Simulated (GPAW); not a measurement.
# B (Pmmn) in GPAW: notebook

The runs below take B through relaxation of cell and atoms, with LDA.

All numbers are computed with GPAW 26.7.0; they aren't measurements. Logs are shortened: lines on timing, memory, paths and dates and some standing lists are left out, and cuts for length are marked. The log counts tension as positive stress, the text compression.

## (1) The structure

The structure is orthorhombic, space group Pmmn (No. 59). Conventional cell: a = 1.625 Å, b = 2.866 Å, c = 3.914 Å, α = 90.00°, β = 90.00°, γ = 90.00°. B (site symmetry mm2) has 6 B at 1.62 to 1.86 Å as nearest neighbours.

The cell was built by a generator and needn't be a form met in nature.

## (2) Relaxation of cell and atoms, LDA

run.py

```python
from ase.filters import FrechetCellFilter
from ase.io import read, write
from ase.optimize import BFGS
from gpaw import GPAW, PW

atoms = read('B.xyz')

calc = GPAW(mode=PW(800),
            xc='LDA',
            kpts={'size': (16, 9, 7), 'gamma': True},
            occupations={'name': 'fermi-dirac', 'width': 0.05},
            nbands=10,
            convergence={'density': 1e-05, 'forces': 0.0001},
            maxiter=150,
            txt='gpaw.txt')
atoms.calc = calc
opt = BFGS(FrechetCellFilter(atoms), trajectory='relax.traj', logfile='-')
done = opt.run(fmax=0.02, steps=60)
calc.write('gs.gpw')
write('result.traj', atoms)
print('Converged:', done)
print('Cell:', atoms.cell.cellpar().round(4))
print('Volume:', round(atoms.get_volume(), 4))
print(atoms.get_scaled_positions().round(5))
```

B.xyz

```xyz
2
Lattice="1.6245600000 0.0000000000 0.0000000000 0.0000000000 2.8661500000 0.0000000000 0.0000000000 0.0000000000 3.9144000000" Properties=species:S:1:pos:R:3 pbc="T T T"
B      0.0000000000      1.4330750000      2.3848873440
B      0.8122800000      0.0000000000      1.5295126560
```

Potentials or basis: the program's PAW data sets (release 1.2.1) made for this functional, pw.

On the command line:

```console
$ OMP_NUM_THREADS=1 python run.py
```

gpaw.txt:

```text
__  _  _
 | _ |_)|_||  |
 |__||  | ||/\| - 26.7.0

Input parameters:
  mode=PW(ecut=800.0),
  convergence={'density': 1e-05, 'forces': 0.0001},
  kpts=MonkhorstPack(size=(16, 9, 7), gamma=True),
  maxiter=150,
  nbands=10,
  occupations=Occupations(name='fermi-dirac', width=0.05),
  xc=XC(name='LDA')

Diagonalizing LCAO Hamiltonian
Converting LCAO to pw mode
   .---.
  /|   |
 * |   |
 |B|   |
 | |   |
 | B---.
 |/   /
 *---*

Atoms  # Å, Bohr magnetons
|   | symbol |        x |        y |        z |    initial magnetic moments |
|---|--------|----------|----------|----------|-----------------------------|
| 0 |      B | 0.000000 | 1.433075 | 2.384887 | ( 0.0000,  0.0000,  0.0000) |
| 1 |      B | 0.812280 | 0.000000 | 1.529513 | ( 0.0000,  0.0000,  0.0000) |

Unit cell  # Å
| periodic |        x |        y |        z |  lengths |    angles |
|----------|----------|----------|----------|----------|-----------|
|      yes | 1.624560 | 0.000000 | 0.000000 | 1.624560 | 90.000000 |
|      yes | 0.000000 | 2.866150 | 0.000000 | 2.866150 | 90.000000 |
|      yes | 0.000000 | 0.000000 | 3.914400 | 3.914400 | 90.000000 |

Number of symmetries: 4
Symmetry operations  # r_c * U_cc + t_c -> r_c
|   | kind |            matrix            |
|---|------|------------------------------|
| 0 |  E   |  1, 0, 0,  0, 1, 0,  0, 0, 1 |
| 1 |  σ   |  1, 0, 0,  0,-1, 0,  0, 0, 1 |
| 2 |  σ   | -1, 0, 0,  0, 1, 0,  0, 0, 1 |
| 3 |  C2  | -1, 0, 0,  0,-1, 0,  0, 0, 1 |
[... 156 lines left out ...]
No gap
No difference between direct/indirect transitions

Stress tensor  # eV/Ang^3
|        x |        y |        z |
|----------|----------|----------|
| 0.052016 | 0.000000 | 0.000000 |
| 0.000000 | 0.035382 | 0.000000 |
| 0.000000 | 0.000000 | 0.034381 |

Forces  # eV/Ang
|       x |       y |        z |
|---------|---------|----------|
| 0.00000 | 0.00000 | -0.22782 |  # B    0
| 0.00000 | 0.00000 |  0.22782 |  # B    1

Interpolating wave functions to new cell
   .---.
  /|   |
 * |   |
 |B|   |
 | |   |
 | B---.
 |/   /
 *---*

Atoms  # Å, Bohr magnetons
|   | symbol |        x |        y |        z |    initial magnetic moments |
|---|--------|----------|----------|----------|-----------------------------|
| 0 |      B | 0.000000 | 1.429778 | 2.376309 | ( 0.0000,  0.0000,  0.0000) |
| 1 |      B | 0.809534 | 0.000000 | 1.529341 | ( 0.0000,  0.0000,  0.0000) |

Unit cell  # Å
| periodic |        x |        y |        z |  lengths |    angles |
|----------|----------|----------|----------|----------|-----------|
|      yes | 1.619069 | 0.000000 | 0.000000 | 1.619069 | 90.000000 |
|      yes | 0.000000 | 2.859556 | 0.000000 | 2.859556 | 90.000000 |
|      yes | 0.000000 | 0.000000 | 3.905649 | 3.905649 | 90.000000 |

Number of symmetries: 4
Symmetry operations  # r_c * U_cc + t_c -> r_c
|   | kind |            matrix            |
|---|------|------------------------------|
| 0 |  E   |  1, 0, 0,  0, 1, 0,  0, 0, 1 |
| 1 |  σ   |  1, 0, 0,  0,-1, 0,  0, 0, 1 |
| 2 |  σ   | -1, 0, 0,  0, 1, 0,  0, 0, 1 |
| 3 |  C2  | -1, 0, 0,  0,-1, 0,  0, 0, 1 |
[... 153 lines left out ...]
No gap
No difference between direct/indirect transitions

Stress tensor  # eV/Ang^3
|        x |        y |        z |
|----------|----------|----------|
| 0.028845 | 0.000000 | 0.000000 |
| 0.000000 | 0.027916 | 0.000000 |
| 0.000000 | 0.000000 | 0.032332 |

Forces  # eV/Ang
|       x |       y |        z |
|---------|---------|----------|
| 0.00000 | 0.00000 | -0.17850 |  # B    0
| 0.00000 | 0.00000 |  0.17851 |  # B    1

Interpolating wave functions to new cell

        B
         B

Atoms  # Å, Bohr magnetons
|   | symbol |         x |        y |        z |    initial magnetic moments |
|---|--------|-----------|----------|----------|-----------------------------|
| 0 |      B | -0.000000 | 1.419991 | 2.348151 | ( 0.0000,  0.0000,  0.0000) |
| 1 |      B |  0.803594 | 0.000000 | 1.526994 | ( 0.0000,  0.0000,  0.0000) |

Unit cell  # Å
| periodic |         x |         y |        z |  lengths |    angles |
|----------|-----------|-----------|----------|----------|-----------|
|      yes |  1.607189 | -0.000000 | 0.000000 | 1.607189 | 90.000000 |
|      yes | -0.000000 |  2.839982 | 0.000000 | 2.839982 | 90.000000 |
|      yes | -0.000000 | -0.000000 | 3.875145 | 3.875145 | 90.000000 |

Number of symmetries: 4
Symmetry operations  # r_c * U_cc + t_c -> r_c
|   | kind |            matrix            |
|---|------|------------------------------|
| 0 |  E   |  1, 0, 0,  0, 1, 0,  0, 0, 1 |
| 1 |  σ   |  1, 0, 0,  0,-1, 0,  0, 0, 1 |
| 2 |  σ   | -1, 0, 0,  0, 1, 0,  0, 0, 1 |
| 3 |  C2  | -1, 0, 0,  0,-1, 0,  0, 0, 1 |
[... 154 lines left out ...]
No gap
No difference between direct/indirect transitions

Stress tensor  # eV/Ang^3
|         x |        y |        z |
|-----------|----------|----------|
| -0.026865 | 0.000000 | 0.000000 |
|  0.000000 | 0.006124 | 0.000000 |
|  0.000000 | 0.000000 | 0.024609 |

Forces  # eV/Ang
|       x |       y |        z |
|---------|---------|----------|
| 0.00000 | 0.00000 |  0.00189 |  # B    0
| 0.00000 | 0.00000 | -0.00188 |  # B    1

Interpolating wave functions to new cell

        B
         B
[... 175 lines left out ...]
No gap
No difference between direct/indirect transitions

Stress tensor  # eV/Ang^3
|         x |        y |        z |
|-----------|----------|----------|
| -0.024438 | 0.000000 | 0.000000 |
|  0.000000 | 0.002421 | 0.000000 |
|  0.000000 | 0.000000 | 0.023389 |

Forces  # eV/Ang
|       x |        y |        z |
|---------|----------|----------|
| 0.00000 | -0.00000 |  0.02873 |  # B    0
| 0.00000 |  0.00000 | -0.02874 |  # B    1
[... 181 lines left out ...]
No gap
No difference between direct/indirect transitions

Stress tensor  # eV/Ang^3
|        x |         y |        z |
|----------|-----------|----------|
| 0.003559 |  0.000000 | 0.000000 |
| 0.000000 | -0.011330 | 0.000000 |
| 0.000000 |  0.000000 | 0.018134 |

Forces  # eV/Ang
|       x |        y |        z |
|---------|----------|----------|
| 0.00000 | -0.00000 |  0.13288 |  # B    0
| 0.00000 |  0.00000 | -0.13288 |  # B    1
[... 181 lines left out ...]
No gap
No difference between direct/indirect transitions

Stress tensor  # eV/Ang^3
|        x |         y |        z |
|----------|-----------|----------|
| 0.016621 |  0.000000 | 0.000000 |
| 0.000000 | -0.015620 | 0.000000 |
| 0.000000 |  0.000000 | 0.014871 |

Forces  # eV/Ang
|       x |        y |        z |
|---------|----------|----------|
| 0.00000 | -0.00000 |  0.16790 |  # B    0
| 0.00000 |  0.00000 | -0.16790 |  # B    1
[... 181 lines left out ...]
No gap
No difference between direct/indirect transitions

Stress tensor  # eV/Ang^3
|        x |         y |         z |
|----------|-----------|-----------|
| 0.030882 |  0.000000 |  0.000000 |
| 0.000000 | -0.018947 | -0.000000 |
| 0.000000 | -0.000000 |  0.009535 |

Forces  # eV/Ang
|       x |        y |        z |
|---------|----------|----------|
| 0.00000 | -0.00000 |  0.19036 |  # B    0
| 0.00000 |  0.00000 | -0.19036 |  # B    1
[... 136 lines left out ...]
SCF iterations
|iter     | |      energy | eigst |  dens |force |
|---------|-|-------------|-------|-------|------|
|iter:   1| |  -13.987881 | -0.56 |       |      |
|iter:   2| |  -13.978091 | -3.17 | -1.36 |      |
|iter:   3| |  -13.931640 | -2.71 | -1.40 |      |
|iter:   4| |  -13.930812 | -4.12 | -2.27 |      |
|iter:   5| |  -13.930813c| -5.44 | -3.01 |      |
|iter:   6| |  -13.930814c| -6.82 | -3.59 |      |
|iter:   7| |  -13.930814c| -8.10c| -4.84 |      |
|iter:   8| |  -13.930814c| -9.24c| -5.36c|      |
|iter:   9| |  -13.930814c|-10.00c| -6.45c|-5.42c|

Converged in 9 steps
Energy contributions relative to reference atoms: (reference = -1325.228568)

Energy contributions:
  Kinetic:          13.206044
  Coulomb:         -10.172372
  Zero:              0.018191
  External:          0.000000
  Xc:              -16.981628
  Entropy:          -0.002097
  Spinorbit:         0.000000
  ----------------------------
  Free energy:     -13.931862
  Extrapolated:    -13.930814
[... 18 lines left out ...]
No gap
No difference between direct/indirect transitions

Stress tensor  # eV/Ang^3
|        x |         y |         z |
|----------|-----------|-----------|
| 0.040568 |  0.000000 |  0.000000 |
| 0.000000 | -0.015272 | -0.000000 |
| 0.000000 | -0.000000 |  0.001128 |

Forces  # eV/Ang
|       x |        y |        z |
|---------|----------|----------|
| 0.00000 | -0.00000 |  0.15510 |  # B    0
| 0.00000 |  0.00000 | -0.15510 |  # B    1
[... 181 lines left out ...]
No gap
No difference between direct/indirect transitions

Stress tensor  # eV/Ang^3
|        x |         y |         z |
|----------|-----------|-----------|
| 0.025079 |  0.000000 |  0.000000 |
| 0.000000 | -0.003362 | -0.000000 |
| 0.000000 | -0.000000 | -0.003928 |

Forces  # eV/Ang
|       x |        y |        z |
|---------|----------|----------|
| 0.00000 | -0.00000 |  0.06377 |  # B    0
| 0.00000 |  0.00000 | -0.06377 |  # B    1
[... 181 lines left out ...]
No gap
No difference between direct/indirect transitions

Stress tensor  # eV/Ang^3
|        x |        y |         z |
|----------|----------|-----------|
| 0.005200 | 0.000000 |  0.000000 |
| 0.000000 | 0.002251 |  0.000000 |
| 0.000000 | 0.000000 | -0.001210 |

Forces  # eV/Ang
|       x |        y |        z |
|---------|----------|----------|
| 0.00000 | -0.00000 |  0.01834 |  # B    0
| 0.00000 |  0.00000 | -0.01834 |  # B    1
[... 179 lines left out ...]
No gap
No difference between direct/indirect transitions

Stress tensor  # eV/Ang^3
|        x |        y |         z |
|----------|----------|-----------|
| 0.000173 | 0.000000 |  0.000000 |
| 0.000000 | 0.002355 |  0.000000 |
| 0.000000 | 0.000000 | -0.000701 |

Forces  # eV/Ang
|       x |        y |        z |
|---------|----------|----------|
| 0.00000 | -0.00000 |  0.01131 |  # B    0
| 0.00000 |  0.00000 | -0.01131 |  # B    1

# Writing to gs.gpw (mode='')
```

Run time: 2.8 min. Hardware: 1 thread of Arm Neoverse V2, shared host; peak memory 0.28 GiB.

Results:

| Quantity | Value |
| --- | --- |
| Free energy | -13.9369 eV |
| Relaxed volume | 8.14 Å³/atom |
| Relaxed cell | a = 1.617 Å, b = 2.823 Å, c = 3.568 Å, α = 90.00°, β = 90.00°, γ = 90.00° |
| Space group after relaxing (to 0.05 Å) | Pmmn (No. 59) |
| Energy gained by relaxing | 17.1 meV/atom |
| Ionic steps | 11 |
| Pressure after relaxing | -0.1 GPa |
| Largest force after relaxing | 0.011 eV/Å |
| Band gap on the k mesh | none (metal or under the smearing width) |

Forces in eV/Å, atoms in the order of the input:
```
B    0.000  0.000  0.011
B    0.000  0.000 -0.011
```

Stress tensor (GPa, compression positive):
```
-0.03  0.00  0.00
 0.00 -0.38  0.00
 0.00  0.00  0.11
```

Step by step:
| step | energy change (eV) | largest force (eV/Å) | pressure (GPa) | volume (Å³) |
| --- | --- | --- | --- | --- |
| 1 | 0.0000 | 0.2278 | -6.50 | 18.23 |
| 2 | -0.0063 | 0.1785 | -4.76 | 18.08 |
| 3 | -0.0138 | 0.0019 | -0.21 | 17.69 |
| 4 | -0.0151 | 0.0287 | -0.07 | 17.63 |
| 5 | -0.0203 | 0.1329 | -0.55 | 17.34 |
| 6 | -0.0221 | 0.1679 | -0.85 | 17.19 |
| 7 | -0.0246 | 0.1904 | -1.15 | 16.97 |
| 8 | -0.0293 | 0.1551 | -1.41 | 16.61 |
| 9 | -0.0332 | 0.0638 | -0.95 | 16.32 |
| 10 | -0.0341 | 0.0183 | -0.33 | 16.30 |
| 11 | -0.0341 | 0.0113 | -0.10 | 16.29 |

Final structure:
```
B
1.0
     1.61700    0.00000    0.00000
     0.00000    2.82283    0.00000
     0.00000    0.00000    3.56796
B
2
Direct
  0.00000 0.50000 0.61381
  0.50000 0.00000 0.38619
```

Levels at points of the mesh, in eV from the Fermi level:
```tsv
k point	band 1	band 2	band 3	band 4	band 5	band 6
(0.00, 0.00, 0.00)	-16.40	-5.59	-5.23	-2.57	3.26	9.19
(0.50, 0.00, 0.00)	-7.31	-7.31	6.77	6.77	7.29	7.29
```

Caveat: the real-space grid changes only in steps as the cell moves.

## (3) Relaxation of cell and atoms, LDA, target pressure 2 GPa, at which the enthalpy is minimised

run.py: that of step 2 with these lines changed.

```diff
@@ -1,7 +1,15 @@
+from ase import Atoms
 from ase.filters import FrechetCellFilter
-from ase.io import read, write
+from ase.io import write
 from ase.optimize import BFGS
+from ase.units import GPa
 from gpaw import GPAW, PW
 
-atoms = read('B.xyz')
+atoms = Atoms(['B', 'B'],
+              cell=[[1.62456, 0.0, 0.0],
+                    [0.0, 2.86615, 0.0],
+                    [0.0, 0.0, 3.9144]],
+              scaled_positions=[[0.0, 0.5, 0.60926],
+                                [0.5, 0.0, 0.39074]],
+              pbc=True)
 
@@ -16,3 +24,3 @@
 atoms.calc = calc
-opt = BFGS(FrechetCellFilter(atoms), trajectory='relax.traj', logfile='-')
+opt = BFGS(FrechetCellFilter(atoms, scalar_pressure=2 * GPa), trajectory='relax.traj', logfile='-')
 done = opt.run(fmax=0.02, steps=60)
```

Potentials or basis: the program's PAW data sets (release 1.2.1) made for this functional, pw.

On the command line:

```console
$ OMP_NUM_THREADS=1 python run.py
```

Run time: 2.9 min. Hardware: 1 thread of Arm Neoverse V2, shared host; peak memory 0.27 GiB.

Results (log left out):

- Free energy: -13.9333 eV
- Relaxed volume: 7.92 Å³/atom
- Relaxed cell: a = 1.613 Å, b = 2.811 Å, c = 3.493 Å, α = 90.00°, β = 90.00°, γ = 90.00°
- Space group after relaxing (to 0.05 Å): Pmmn (No. 59)
- Energy change on relaxing (the enthalpy is what falls): -15.3 meV/atom
- Ionic steps: 12
- Pressure after relaxing: 2.1 GPa
- Largest force after relaxing: 0.011 eV/Å
- Band gap on the k mesh: none (metal or under the smearing width)

Forces on the atoms (eV/Å):
```
B    0.000  0.000  0.011
B    0.000  0.000 -0.011
```

Stress tensor (GPa, compression positive):
```
2.21 0.00 0.00
0.00 1.92 0.00
0.00 0.00 2.07
```

The path:
| step | energy change (eV) | largest force (eV/Å) | pressure (GPa) | volume (Å³) |
| --- | --- | --- | --- | --- |
| 1 | 0.0000 | 0.2278 | -6.50 | 18.23 |
| 2 | -0.0074 | 0.1698 | -4.34 | 18.04 |
| 3 | -0.0132 | 0.0381 | 1.59 | 17.50 |
| 4 | -0.0146 | 0.0726 | 1.95 | 17.41 |
| 5 | -0.0211 | 0.2192 | 2.22 | 16.85 |
| 6 | -0.0214 | 0.2659 | 1.74 | 16.61 |
| 7 | -0.0249 | 0.2146 | 0.78 | 16.47 |
| 8 | -0.0293 | 0.0752 | 0.03 | 16.00 |
| 9 | -0.0312 | 0.0254 | 0.78 | 15.93 |
| 10 | -0.0308 | 0.0141 | 1.77 | 15.86 |
| 11 | -0.0307 | 0.0144 | 1.90 | 15.85 |
| 12 | -0.0305 | 0.0106 | 2.07 | 15.84 |

Final structure:
```
B
1.0
     1.61323    0.00000    0.00000
     0.00000    2.81060    0.00000
     0.00000    0.00000    3.49321
B
2
Direct
  0.00000 0.50000 0.61671
  0.50000 0.00000 0.38329
```

Levels at points of the mesh, in eV from the Fermi level:
| k point | band 1 | band 2 | band 3 | band 4 | band 5 | band 6 |
| --- | --- | --- | --- | --- | --- | --- |
| (0.00, 0.00, 0.00) | -16.51 | -5.60 | -5.07 | -2.68 | 3.32 | 9.32 |
| (0.50, 0.00, 0.00) | -7.37 | -7.37 | 6.85 | 6.85 | 7.35 | 7.35 |

Caveat: the real-space grid changes only in steps as the cell moves.

(Continued in part 2 of 2.)
